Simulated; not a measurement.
# Thickness series of a Cd/MgO/TiB2 junction, part 3 of 6

Aim: the conductance of Cd/MgO/TiB2 junctions as the barrier thickens. The lower electrode is Cd hcp(0001), the upper one TiB2 AlB2(0001); the barrier is MgO rock salt(111) (Mg and O faces). In the first transport cell, after relaxation, the nearest pair of electrode and barrier is Cd–Mg at 3.07 Å, at a slant, at the lower face and Ti–O at 1.86 Å, along the normal, at the upper one. All share a net of side 3.005 Å, which strains the lower electrode by -0.8 %, the upper one by -0.8 % and the barrier by +0.0 %, against typed lattice constants near PBE's. The first steps treat the bulk electrodes alone.

PBE DFT, plane waves, PAW files (the session's first sound run).

So far. Step 4 (Relaxing the interfaces): The largest force component on a free atom ends at 0.028 eV/Å. The work functions of the outer faces are 3.82 and 6.11 eV.

### 5. Transmission over a wide range of energy

This step: PBE DFT, plane waves, PAW files; ballistic transmission by layer matching between semi-infinite leads.

System of this step: Cd/MgO/TiB2. The cell holds 39 atoms: 11 Cd, 3 Mg, 3 O, 8 Ti and 14 B. Its edges and angles: a = 3.005 Å, b = 3.005 Å, c = 76.273 Å, α = 90.0°, β = 90.0°, γ = 120.0°. Regions: left electrode, 11 atoms (11 Cd); barrier, 6 atoms (3 Mg and 3 O); right electrode, 22 atoms (8 Ti and 14 B). Vacuum lies along c.

The relaxed core is set between ideal electrode layers (this cell holds 6 atomic planes between the electrodes; where that differs from the relaxed slab, whole periods were copied in or cut out without a new relaxation), which the solver continues as semi-infinite leads. A wide energy window on a coarse mesh (18×18) shows where the Fermi level lies against the barrier's bands; the projected density of states shows how far the metals' states reach in.

Input file input.yaml:

```yaml
crystal:
  lattice:
    - [3.005, 0.0, 0.0]
    - [-1.5025, 2.6024063384, 0.0]
    - [0.0, 0.0, 76.2733670626]
  atoms:
    - { symbol: Cd, position: [0.33333333, 0.66666667, 0.0917751539] }
    - { symbol: Cd, position: [0.0, 0.0, 0.1302957433] }
    - { symbol: Cd, position: [0.33333333, 0.66666667, 0.1688163327] }
    - { symbol: Cd, position: [0.0, 0.0, 0.2073369221] }
    - { symbol: Cd, position: [0.33333333, 0.66666667, 0.2458575115] }
    - { symbol: Cd, position: [0.0, 0.0, 0.2843781009] }
    - { symbol: Cd, position: [0.33333333, 0.66666667, 0.3228986903] }
    - { symbol: Cd, position: [0.0, 0.0, 0.3614192797] }
    - { symbol: Cd, position: [0.33333333, 0.66666667, 0.3999398691] }
    - { symbol: Cd, position: [0.0, 0.0, 0.4384604585] }
    - { symbol: Cd, position: [0.33333333, 0.66666667, 0.4751949247] }
    - { symbol: Mg, position: [0.66666667, 0.33333333, 0.5083411138] }
    - { symbol: O, position: [0.0, 0.0, 0.5236036185] }
    - { symbol: Mg, position: [0.33333333, 0.66666667, 0.5408873833] }
    - { symbol: O, position: [0.66666667, 0.33333333, 0.5558653156] }
    - { symbol: Mg, position: [0.0, 0.0, 0.5732099064] }
    - { symbol: O, position: [0.33333333, 0.66666667, 0.5869456912] }
    - { symbol: Ti, position: [0.33333333, 0.66666667, 0.611281466] }
    - { symbol: B, position: [0.66666667, 0.33333333, 0.6322860486] }
    - { symbol: B, position: [0.0, 0.0, 0.6322860486] }
    - { symbol: Ti, position: [0.33333333, 0.66666667, 0.6535121099] }
    - { symbol: B, position: [0.66666667, 0.33333333, 0.6747381713] }
    - { symbol: B, position: [0.0, 0.0, 0.6747381713] }
    - { symbol: Ti, position: [0.33333333, 0.66666667, 0.6959642326] }
    - { symbol: B, position: [0.66666667, 0.33333333, 0.717190294] }
    - { symbol: B, position: [0.0, 0.0, 0.717190294] }
    - { symbol: Ti, position: [0.33333333, 0.66666667, 0.7384163553] }
    - { symbol: B, position: [0.66666667, 0.33333333, 0.7596424167] }
    - { symbol: B, position: [0.0, 0.0, 0.7596424167] }
    - { symbol: Ti, position: [0.33333333, 0.66666667, 0.780868478] }
    - { symbol: B, position: [0.66666667, 0.33333333, 0.8020945394] }
    - { symbol: B, position: [0.0, 0.0, 0.8020945394] }
    - { symbol: Ti, position: [0.33333333, 0.66666667, 0.8233206007] }
    - { symbol: B, position: [0.66666667, 0.33333333, 0.8445466621] }
    - { symbol: B, position: [0.0, 0.0, 0.8445466621] }
    - { symbol: Ti, position: [0.33333333, 0.66666667, 0.8657727234] }
    - { symbol: B, position: [0.66666667, 0.33333333, 0.8869987848] }
    - { symbol: B, position: [0.0, 0.0, 0.8869987848] }
    - { symbol: Ti, position: [0.33333333, 0.66666667, 0.9082248461] }
kpoints:
  mp_grid: { grid: [12, 12, 1] }
scf:
  occupations: { method: fermi_dirac, width: 0.1 }
  max_iter: 150
hamiltonian:
  xc: pbe
output:
  transmission:
    kmesh: [18, 18]
    e_range: [-3, 3]
    de: 0.1
    leads: [[4, 6], [27, 30]]
  dos: { projected: true, e_range: [-6, 5], de: 0.05 }
  write_potential: true
  write_density: true
  volumetric_format: npy
  elf: true
```

The run is started by

```
> dft run input.yaml --threads 4 --pin off --max-ram 10240MiB --backend cpu --events-out ev --progress --plain --runs-dir out
```

Numbers of over 12 decimals in the logs are rounded to 6 here.

What it wrote:

```text
[...]
Crystal: 39 atoms, lattice volume = 596.475 Å³
Basis set: ecut = 420 eV, 11307 PW (Γ)
Bands: 244, of which v1, the nominal top of the filled ones, is band 203 counted from 1 (202 counted from 0)
Symmetry: 6 space group operations
[...]
k-points: 19 of 144 (time reversal used)
[...]
SCF iter   1: F=—  HF=-120484.612633 eV  |F-HF|=—  |Δ(HF+E_count)|=         —  Δρ=2.59e-2  dr2=1.44e3  ethr=1.77e-3  ⟨swp⟩=7.8  Hψ=18834  notcnv=0  defer=33
[...]
SCF iter  11: F=-120481.757165 eV  HF=-120481.757165 eV  |F-HF|=2.99e-8  |Δ(HF+E_count)|=  2.91e-11  Δρ=1.34e-6  dr2=5.48e-8  ethr=2.46e-11  ⟨swp⟩=16.1  Hψ=17415  notcnv=0
SCF 1 converged in 11 iterations: F = -120481.757165 eV  dr2 = 5.48e-8
[...]
transmission: 230 of 2294 steps passed
transmission: 462 of 2294 steps passed
[...]
transmission: 2294 of 2294 steps passed
WARN: The output density's exchange-correlation potential varies sharply where the density is thin. Do not read a vacuum level from v_tot or v_xc, or from such a field of the output density. On a cell that repeats whose density bears no net charge and no dipole along the vacuum's axis use v_es (v_loc + v_h of the components); under efield.dipole_correction with no amplitude use v_es + v_field, which holds any externa [...]
SCF converged after 11 iterations
Free energy (F): -120481.757165 eV
[...]
Internal energy: -120481.458832 eV  (E = F + TS)
E sigma→0 (E₀):  -120481.607999 eV
Entropy (-TS):   -0.298332 eV (-7.650 meV/atom)
Fermi energy:    11.220447 eV
[...]
--- Band table (eV; the first three rows and the last of 19) ---
  k-point 0: bands = [... 199 lower, 10.4700, 10.8607, 11.0064, 11.1181, 11.1688, 11.1688, 11.3377, 11.3377, ... 37 higher]
  k-point 1: bands = [... 199 lower, 10.2297, 10.7265, 10.9423, 11.1854, 11.1889, 11.2652, 11.3172, 11.4864, ... 37 higher]
  k-point 2: bands = [... 199 lower, 10.4141, 10.6064, 10.6358, 10.6769, 10.6812, 10.7507, 11.0588, 11.4711, ... 37 higher]
  k-point 18: bands = [... 199 lower, 11.5829, 11.6681, 11.7214, 11.8101, 11.8133, 11.9704, 12.0036, 12.1039, ... 37 higher]
--- Transmission ---
  basis      : 61 plane waves across, 62 finite elements along
  points     : 37, standing for a mesh of 18 x 18
  energies   : 61 from -3.000000 to 3.000000 eV about the Fermi level, 0.100000 eV apart; the leads are filled to 0.000000 eV, and channels, transmission and decay are at 0.000000 eV
  crystal 0  : Cd2, at the sites [4, 6], period 5.8762 Å, over 29.38 Å; its Hamiltonian steps by up to 76.6 meV: too much for a lead, lay more layers or, if its atoms are ordered, name the step of that order
    offset         : up to 0.0000 Å between an atom of the period and one for which it stands
    channels       : 5.586420e-1 a spin
    conductance    : none, the energies end too early or step too widely for 300 K: set another output.transmission.e_range or a lower de, or, where they end at an eighth of basis.ecutwfc, a higher one
    slowest decay  : 0.0629 /Å at (0.4444, 0.0556)
  crystal 1  : B2Ti1, at the sites [27, 30], period 3.2380 Å, over 22.67 Å; its Hamiltonian steps by up to 22.1 meV
[...]
channels       : 2.314815e-1 a spin
[...]
slowest decay  : 0.0495 /Å at (0.2222, 0.1667)
  junction   : crystal 0 to crystal 1, 20.22 to 57.83 Å
    transmission   : 5.169329e-5 a spin
[...]
```

It took 5 min on 4 threads of Arm Neoverse V1, shared host; peak memory 4.9 GiB.

In the SCF lines HF is the Harris–Foulkes energy and dr2 the Hartree energy of the density residual, in eV; the loop may stop once dr2 is under the threshold and the program's other checks hold. Hψ counts applications of the Hamiltonian.

This step gave:

```
free energy                                         : -120481.7572 eV
Fermi energy                                        : 11.22 eV
level to which the leads are filled                 : 0 eV from the Fermi level
transmission at the Fermi level (a spin, zone mean) : 5.17e-5
channels of the lower lead                          : 0.5586
channels of the upper lead                          : 0.2315
potential step in the lower lead                    : 76.6 meV
potential step in the upper lead                    : 22.1 meV
```

One spin. Transmission, zone mean against energy, zero at the Fermi level:

energy (eV), transmission, zone mean and a bar:
```
    -3.00    0.00002 
    -2.80    0.00004 
    -2.70    0.00003 
    -2.50    0.00002 
    -2.40    0.00002 
    -2.20    0.00003 
    -2.00    0.00022 #
    -1.90    0.00060 ##
    -1.70    0.00037 #
    -1.50    0.00036 #
    -1.40    0.00033 #
    -1.20    0.00030 #
    -1.10    0.00025 #
    -0.90    0.00025 #
    -0.70    0.00025 #
    -0.60    0.00019 #
    -0.40    0.00011 
    -0.20    0.00008 
    -0.10    0.00006 
     0.00    0.00005 
     0.10    0.00005 
     0.20    0.00007 
     0.40    0.00014 
     0.60    0.00029 #
     0.70    0.00026 #
     0.90    0.00041 #
     1.10    0.00870 ##############################
     1.20    0.00072 ##
     1.40    0.00042 #
     1.50    0.00035 #
     1.70    0.00035 #
     1.90    0.00050 ##
     2.00    0.00057 ##
     2.20    0.00133 #####
     2.40    0.00068 ##
     2.50    0.00097 ###
     2.70    0.00239 ########
     2.80    0.00291 ##########
     2.90    0.00592 ####################
     3.00    0.00374 #############
```

One spin. The open channels, zone mean by energy, zero at the Fermi level:

```csv
energy (eV),lower lead,upper lead
-3.00,0.667,0.728
-2.80,0.633,0.580
-2.70,0.633,0.599
-2.50,0.651,0.679
-2.40,0.651,0.620
-2.20,0.670,0.648
-2.00,0.735,0.744
-1.90,0.698,0.806
-1.70,0.707,0.806
-1.50,0.762,0.806
-1.40,0.725,0.843
-1.20,0.707,0.824
-1.10,0.707,0.694
-0.90,0.670,0.565
-0.70,0.707,0.546
-0.60,0.744,0.509
-0.40,0.596,0.262
-0.20,0.577,0.262
-0.10,0.503,0.213
0.00,0.559,0.231
0.10,0.645,0.306
0.20,0.682,0.417
0.40,0.849,0.620
0.60,0.892,0.867
0.70,0.855,0.904
0.90,0.873,0.960
1.10,1.05,1.20
1.20,1.05,1.27
1.40,1.11,1.43
1.50,1.11,1.56
1.70,1.18,1.61
1.90,1.16,1.70
2.00,1.16,1.82
2.20,1.22,1.79
2.40,1.35,1.46
2.50,1.35,1.25
2.70,1.37,1.39
2.80,1.23,1.87
3.00,1.07,2.14
```

Transmission over k1 and k2. At 0.0000 eV from the Fermi level.

Ten even steps from '_' (0.00 × 1e-3) to '@' (1.18 × 1e-3):
```
____________________________________
____________________________________
..__________::__________..__________
____________________________________
______________@@____________________
..____::________________::____..____
__________@@____++____@@____________
______________++::::++______________
________________::__::______________
________________++::::++____________
______________@@____++____@@________
..____..____::________________::____
______________________@@____________
____________________________________
..__________..__________::__________
____________________________________
____________________________________
______..____..__________..____..____
```
Columns: k1 (b1) from -0.5 to 0.444; rows upwards: k2 (b2) from -0.5 to 0.444.

Open channels of the lower lead over k1 and k2. At 0.0000 eV from the Fermi level.

Ten even steps from '_' (0.00) to '@' (2.00):
```
__________________________++++++____
____________________________++++____
++______++++++++++______++++++__++++
++____++++++++++++++++____++++++++++
++____++++++++++++++++++____++++__++
++____++++++++++++++++++++____++____
______++++++++++++++++++++++________
______++++++++++++++++++++++++______
@@______++++++++++++++++++++++______
________++++++++++++++++++++++++____
__________++++++++++++++++++++++____
++____++____++++++++++++++++++++____
++++__++++____++++++++++++++++++____
++++++++++++____++++++++++++++++____
++++++__++++++______++++++++++______
______++++__________________________
______++++++________________________
@@____++++++++____@@____++++++++____
```
Columns: k1 (b1) from -0.5 to 0.444; rows upwards: k2 (b2) from -0.5 to 0.444.

Open channels of the upper lead over k1 and k2. At 0.0000 eV from the Fermi level.

Ten even steps from '0' (0.00) to '9' (3.00):
```
000006000000300030
000000000000300003
300000600000300000
000000000000000000
060000060000060000
300600000000600333
000006003006000000
000000033330000000
000000003930000000
000000003333000000
000000060030060000
333300600000000600
000006000006000006
000000000000000000
300000300000600000
030000300000000000
003000300000060000
000300300000300300
```
Columns: k1 (b1) from -0.5 to 0.444; rows upwards: k2 (b2) from -0.5 to 0.444.

Projected DOS an atom over height of the atomic layer and energy from the Fermi level. Layers: Cd Cd Cd Cd Cd Cd Cd Cd Cd Cd Cd Mg O Mg O Mg O Ti B2 Ti B2 Ti B2 Ti B2 Ti B2 Ti B2 Ti B2 Ti; projections on atoms miss part of the total, and the computed bands can run out at the top of the range; a column is the mean of 2 neighbouring layers, the last of those left over.

Ten even steps from '_' (0.00 states/eV) to '@' (1.64 states/eV), each cell a mean:
```
________________________________
__________________..::::::::....
________________..--------------
________________%%**++++++**##**
________________**%%%%%%%%####++
________________==++********++==
________________====++++++++==%%
..__......______++------------**
....__..________++::::::::::::==
____..____..____++............==
________________..__________..**
________________..............--
........________::::::::::..::--
............____::::::::::::::::
..........______..::::::::::::..
..........________::::::::::--::
..........______..============::
..........____++++----::::::::::
..........__++@@##::::::::::::::
..........__++++**::::::::::::..
..........__==::==..::::........
____________==..==..............
```
Columns: height of the atomic layer (Å) from 8.47 to 68.5 (not evenly spaced); rows upwards: energy from the Fermi level (eV) from -6 to 5.

Valence density in the ca plane at fractional y = 0.667, with atoms of Cd and Mg and O and Ti within 0.2 Å of it. It is the smooth field of the valence electrons, not physical close to the nuclei.

Ten steps, logarithmic in the rise over the least value, from '0' (0 e/Å³) to '9' (22 e/Å³), each cell a mean:
```
00001122100112210000000001112322111112322111
00001122100112210000000001112322111112322111
00000111100011100011110012112221122112221122
00000000035310000124432356421111355421111355
00000000279720000146753578631112577631012577
10000000389830000146753578731012578631012678
00000000146410000135542356521111366421111466
00000111000011100012210122212221122212221122
```
Columns run along c (16.0 Å, from fractional 0.49 to 0.70 of the cell), rows up along a (3.0 Å). Atoms in or near the plane, at fractional coordinates: Mg at (0.54, 0.33), O at (0.59, 0.33), Ti at (0.61, 0.33), Ti at (0.65, 0.33), Ti at (0.70, 0.33).

Electrostatic potential energy in the ca plane at fractional y = 0.667, with atoms of Cd and Mg and O and Ti within 0.2 Å of it. With pseudopotentials it is smooth inside the atoms' cores, unlike the true potential.

Ten even steps from '0' (-30 eV) to '9' (12 eV), each cell a mean:
```
99878899999999998789999999998889999998889999
99877899999999998789999999998789999998789999
99888999988899998899999876799899877899899877
99999999742479999985488522379998522479998422
99999998500058999950027200148997200158996200
99999998500058999950027200048997200158996200
99999999731379999984378521269998411379997411
99888999987899998899999866789999866789999866
```
Columns run along c (16.0 Å, from fractional 0.49 to 0.70 of the cell; values clipped at the 3rd and 97th percentile), rows up along a (3.0 Å). Atoms in or near the plane, at fractional coordinates: Mg at (0.54, 0.33), O at (0.59, 0.33), Ti at (0.61, 0.33), Ti at (0.65, 0.33), Ti at (0.70, 0.33).

ELF in the ca plane at fractional y = 0.667, with atoms of Cd and Mg and O and Ti within 0.2 Å of it. It is the smooth field of the valence electrons, not physical close to the nuclei.

Values, 5 rows by 16 columns, each cell a mean:
```
0.59 0.34 0.42 0.56 0.04 0.11 0.11 0.29 0.73 0.73 0.25 0.62 0.80 0.34 0.48 0.82
0.48 0.22 0.27 0.44 0.10 0.47 0.18 0.25 0.53 0.55 0.22 0.42 0.64 0.24 0.32 0.67
0.13 0.20 0.22 0.12 0.40 0.74 0.45 0.49 0.24 0.23 0.49 0.29 0.23 0.43 0.36 0.25
0.08 0.24 0.25 0.06 0.46 0.66 0.51 0.42 0.23 0.21 0.41 0.31 0.16 0.40 0.37 0.17
0.36 0.16 0.18 0.31 0.20 0.69 0.27 0.35 0.38 0.40 0.33 0.31 0.48 0.29 0.28 0.52
```
Columns run along c (16.0 Å, from fractional 0.52 to 0.73 of the cell), rows up along a (3.0 Å). Atoms in or near the plane, at fractional coordinates: Mg at (0.54, 0.33), O at (0.59, 0.33), Ti at (0.61, 0.33), Ti at (0.65, 0.33), Ti at (0.70, 0.33).

At the Fermi level the transmission is 5.2e-5, as a zone mean for one spin on this coarse mesh. At the Fermi level the layers of this cell's barrier hold from 7.8e-4 to 0.086 states an eV and atom. In the worse lead the potential repeats within 77 meV, which the program flags as too much for a lead, so G carries that doubt.

(Continued in part 4 of 6.)

[Logs are printed without paths, hosts, clocks, repeated set-up lines and the standing remarks that a program may print on its own settings, such as how far it seeks lower states.]

[Hosts, paths, dates, database ids (printed as entryN), source tags and the programs' standing remarks are cut or masked in the printed files.]
